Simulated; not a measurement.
## (10−10) slab of wurtzite ZnSe, 18.4 Å thick as cut, bare faces

PAW, plane waves, no spin–orbit coupling unless named; atoms relaxed with PBEsol, the curve by HSE06. The curve holds the local part of the PAW potentials, so its shape inside matter depends on the files.

```
Zn Se
1.0
     0.00000    0.00000    6.53202
     3.97661    0.00000    0.00000
     0.00000   31.36716    0.00000
Zn Se
12 12
Direct
  0.98212 0.99877 0.24071
  0.99278 0.49863 0.35294
  0.99493 0.99879 0.46311
  0.99575 0.49897 0.57275
  0.99632 0.99889 0.68187
  0.05490 0.49905 0.77434
  0.55424 0.49876 0.22568
  0.49594 0.99887 0.31814
  0.49558 0.49888 0.42725
  0.49501 0.99911 0.53689
  0.49312 0.49911 0.64707
  0.48277 0.99895 0.75930
  0.36807 0.99873 0.24416
  0.36801 0.49887 0.35414
  0.36902 0.99888 0.46368
  0.36951 0.49909 0.57355
  0.37083 0.99910 0.68406
  0.38982 0.49895 0.79898
  0.88915 0.49877 0.20103
  0.87042 0.99863 0.31596
  0.86933 0.49879 0.42646
  0.86911 0.99899 0.53633
  0.86833 0.49891 0.64588
  0.86870 0.99905 0.75587
```

Planar mean of the electrostatic potential energy along the normal, from the vacuum level:

```tsv
z (Å)	v (eV)
0.00	0.00
0.29	0.00
0.73	0.00
1.02	0.00
1.31	0.00
1.74	0.00
2.03	0.00
2.32	0.00
2.61	0.00
3.05	0.00
3.34	0.00
3.63	-0.01
4.07	-0.03
4.36	-0.07
4.65	-0.17
5.08	-0.63
5.37	-1.52
5.66	-3.13
6.10	-4.84
6.39	-6.59
6.68	-9.04
7.12	-12.50
7.41	-12.26
7.70	-10.79
7.99	-8.38
8.42	-4.53
8.71	-2.93
9.00	-3.38
9.44	-6.81
9.73	-8.51
10.02	-9.55
10.46	-11.19
10.75	-10.58
11.04	-9.48
11.47	-7.67
11.76	-5.51
12.05	-3.23
12.49	-3.58
12.78	-6.06
13.07	-8.04
13.36	-9.25
13.80	-10.82
14.09	-10.96
14.38	-9.78
14.81	-8.28
15.10	-6.42
15.39	-3.90
15.83	-3.05
16.12	-5.17
16.41	-7.45
16.85	-9.38
17.14	-10.35
17.43	-11.16
17.86	-9.65
18.15	-8.74
18.44	-7.15
18.73	-4.78
19.17	-2.83
19.46	-4.22
19.75	-6.69
20.19	-9.05
20.48	-9.93
20.77	-11.13
21.20	-10.04
21.49	-9.11
21.78	-7.75
22.22	-4.43
22.51	-2.90
22.80	-3.46
23.23	-7.16
23.53	-9.64
23.82	-11.68
24.11	-12.53
24.54	-10.62
24.83	-7.71
25.12	-5.59
25.56	-3.78
25.85	-2.33
26.14	-0.96
26.57	-0.27
26.87	-0.11
27.16	-0.05
27.59	-0.01
27.88	-0.01
28.17	0.00
28.61	0.00
28.90	0.00
29.19	0.00
29.48	0.00
29.91	0.00
30.21	0.00
30.50	0.00
30.93	0.00
31.22	0.00
```

(1) How far below the vacuum level do the top filled and the lowest empty level lie, by each functional?

Results:

(1) PBEsol: 5.65 and 4.15 eV (gap 1.50 eV, a 4×6×1 mesh); HSE06: 6.27 and 3.60 eV (gap 2.67 eV, a 3×4×1 mesh); r²SCAN: 5.91 and 3.78 eV (gap 2.13 eV, a 3×4×1 mesh). Either level can be a surface state and not a band edge of the crystal.

Wall time of the runs with 24 atoms in the input: r2SCAN single point, 5.8 s; PBEsol relaxation, 19 s; HSE06 single point, 50 s. They ran on one NVIDIA GB300 GPU, with 8 threads of Arm Neoverse V2. Launch command: `dft run in.yaml --threads 8 --pin off --max-ram 118750MiB --runs-dir r --events-out ev --progress --plain --backend cuda --devices 0,`. Each time covers all that its run computed. The hosts were shared, so the times are rough. The program was a development build.
